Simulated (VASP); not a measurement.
Here is a VASP 6.6.1 calculation.

INCAR

```
ALGO = Fast ; EDIFF = 1E-6
ENCUT = 520 ; GGA = PE
ISIF = 2 ; ISMEAR = -1
LASPH = T ; LCHARG = F
LREAL = F ; LWAVE = F
NBANDS = 26 ; NELM = 100
PREC = Accurate ; SIGMA = 0.1
```

Contents of KPOINTS:

```
k-points
0
Gamma
  2 4 4
```

Contents of POSCAR:

```
GaAs
1.0
   -2.8578660000      5.7038440000      2.8913040000
    2.8305320000      0.0005770000      2.8628170000
    2.8171970000      2.8246310000      0.0139120000
Ga As
2 2
Direct
    0.9933538985      0.0339164567      0.9872262098
    0.4921927701      0.4397898610     -0.0101218664
    0.1241108320      0.4338574092      0.2055411272
    0.6219270537      0.8371535156      0.2593089395
```

Potentials or basis: VASP PAW PBE potentials, release 64 (Ga_d, As).

Command:

```sh
$ cat potpaw_PBE.64/Ga_d/POTCAR potpaw_PBE.64/As/POTCAR > POTCAR
$ mpirun -np 1 vasp_std > vasp.out
```

Predict the pressure.

2.7 GPa.

What does it give for the band gap on the k mesh?

0.15 eV, direct.

Stress tensor (GPa, compression positive):
```
 2.95 -0.35  0.58
-0.35  3.00 -2.15
 0.58 -2.15  2.23
```

Caveat: the k mesh is coarse (spacing up to 0.48 Å⁻¹), so the values aren't converged; forces of over 1 eV/Å show positions far from the minimum, so gaps and moduli don't describe the material at rest. As with any semilocal functional, this PBE gap is likely too small.

Cost: the PBE single point behind this (4 atoms in its input) needed 42 s of wall time on one MPI rank of Intel Xeon 6975P-C (Granite Rapids). The host was shared, so the time is rough.
